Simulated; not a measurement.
# Relaxing an invented Cd4SeS3 structure

Level of theory: DFT PBE, scalar-relativistic, plane waves, PAW. Cutoff 420 eV, Gaussian smearing, Γ-centred meshes. Cell and atoms relax first on a coarse mesh, the cell is then made exact in the group found at 0.06 to 0.08 Å, and last on a converged mesh; the steps can't lower the symmetry of their start. No spin polarisation.

This trial cell of Cd4SeS3 was written down by chemical analogy (I-42m, No. 121). Its size is a guess.

Space group I-42m (No. 121). a = 5.880 Å, b = 5.880 Å, c = 11.760 Å, α = 90.00°, β = 90.00°, γ = 90.00°
| atom | site | symmetry | x | y | z |
| --- | --- | --- | --- | --- | --- |
| Cd | 8i | ..m | 0.2500 | 0.2500 | 0.3750 |
| Se | 2a | -42m | 0.0000 | 0.0000 | 0.0000 |
| S | 4d | -4.. | 0.5000 | 0.0000 | 0.2500 |
| S | 2b | -42m | 0.5000 | 0.5000 | 0.0000 |

Energies over the elements count from the elements' standard structures at the same level, with no fitted energy shifts.

Question: Describe the relaxed structure.

Answer: The symmetry stays I-42m (No. 121). The volume per atom grows by 5.8 %, from 25.4 to 26.9 Å³. The shortest distance goes from 2.55 Å (Cd–S and Cd–Se) to 2.57 Å (Cd–S). Conventional cell: a = 5.993 Å, c = 11.977 Å. Cd has 3 S at 2.57–2.58 Å and 1 Se at 2.66 Å; Se has 4 Cd at 2.66 Å; around S on a site of symmetry -4 lie 4 Cd at 2.58 Å; around S on a site of symmetry -42m lie 4 Cd at 2.57 Å.

```xyz
8
Lattice="-2.9966 2.9966 5.9887 2.9966 -2.9966 5.9887 2.9966 2.9966 -5.9887" Properties=species:S:1:pos:R:3 pbc="T T T"
Cd    1.4553    1.4553    4.4564
Cd    1.5413    1.5413   -1.5323
Cd    1.4553   -1.4553    7.5211
Cd   -1.4553    1.4553    7.5211
Se    0.0000    0.0000    0.0000
S     2.9966    0.0000    2.9944
S     0.0000    2.9966    2.9944
S     0.0000    0.0000    5.9887
```

Question: Give its energy and gap.

Answer: The energy over the elements is −0.649 eV/atom and the gap on the 6×6×6 mesh of the 8-atom cell is 0.89 eV.

Whether it is stable depends on the other phases of the system, which aren't compared here.

The last run used Gaussian smearing of 0.02 eV. Kohn–Sham gaps at this level usually fall short of measured ones. The reference forms of S and Se are held partly by dispersion forces, which this level lacks. A later test with randomly moved atoms came back to the same energy, though modes that don't fit the test's cell weren't probed.

Of two of the runs behind this (PBE cell relaxation; inputs of 8 atoms), the shorter took 18 s of wall time and the longer 60 s, on one thread of Intel Xeon 6975P-C (Granite Rapids). Launch command: `dft run input.yaml --threads 1 --pin off --max-ram 2560MiB --backend cpu --events-out ev --progress --plain --runs-dir out`. The hosts were shared, and the program was a development build.
